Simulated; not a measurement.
Level of theory: DFT PBE, scalar-relativistic, plane waves, PAW. The screen uses 420 eV, coarse Γ-centred meshes (up to 0.6 Å⁻¹ on the start cell), Gaussian smearing of 0.2 eV, tolerances of 0.08 eV/Å and 0.8 GPa and 16 steps at most, with the symmetry of each start kept. No spin polarisation. Energies are free energies per atom, good to about 0.1 eV/atom between metallic cells, end volumes are rough, and groups of ends are read at 0.1 Å.

Two unrelaxed guesses for Mg₃Sn₃N:

A.

```yaml
crystal:
  lattice:
    - [3.30000, 0.00000, 0.00000]
    - [0.00000, 3.30000, 0.00000]
    - [0.00000, 0.00000, 12.73000]
  atoms:
    - { symbol: Mg, position: [0.50000, 0.50000, 0.17300] }
    - { symbol: Mg, position: [0.50000, 0.50000, 0.82700] }
    - { symbol: Mg, position: [0.00000, 0.00000, 0.00000] }
    - { symbol: Sn, position: [0.00000, 0.00000, 0.68500] }
    - { symbol: Sn, position: [0.00000, 0.00000, 0.31500] }
    - { symbol: Sn, position: [0.50000, 0.50000, 0.50000] }
    - { symbol: N, position: [0.50000, 0.50000, 0.00000] }
```

B.

```yaml
crystal:
  lattice:
    - [3.69534, 2.13351, 3.32978]
    - [-3.69534, 2.13351, 3.32978]
    - [0.00000, -4.26701, 3.32978]
  atoms:
    - { symbol: Mg, position: [0.50000, 0.50000, 0.00000] }
    - { symbol: Mg, position: [0.00000, 0.50000, 0.50000] }
    - { symbol: Mg, position: [0.50000, 0.00000, 0.50000] }
    - { symbol: Sn, position: [0.73022, 0.73022, 0.73022] }
    - { symbol: Sn, position: [0.26978, 0.26978, 0.26978] }
    - { symbol: Sn, position: [0.00000, 0.00000, 0.00000] }
    - { symbol: N, position: [0.50000, 0.50000, 0.50000] }
```

Question: Compare their energies before and after the relaxation.

Answer: As given, A is lower by 1.69 eV/atom. Relaxed, A is lower by 0.96 eV/atom, so the order holds. A goes from P4/mmm at 19.8 Å³/atom to P4/mmm at 21.4 Å³/atom and gains 0.08 eV/atom. B goes from R-3m at 22.5 Å³/atom to R-3m at 35.7 Å³/atom and gains 0.81 eV/atom. The closest pair in A goes from Mg–N at 2.20 Å to Mg–N at 2.08 Å. The closest pair in B goes from Mg–Sn at 2.23 Å to Sn–N at 2.12 Å. At the end: counting Mg or Sn atoms around N (for each partner element, those within 1.25 times its shortest distance or 1.15 times the sum of covalent radii, where it is the nearest in units of that sum or under 1.3), A has N 6 and B has N 2.

Of two of the runs behind this (PBE cell relaxation; inputs of 7 atoms), the shorter needed 46 s of wall time and the longer 49 s, on one thread of Arm Neoverse V2. Launch command: `dft run input.yaml --threads 1 --pin off --max-ram 2560MiB --backend cpu --events-out ev --progress --plain --runs-dir out`. The hosts were shared, so the times are rough. The program was a development build.
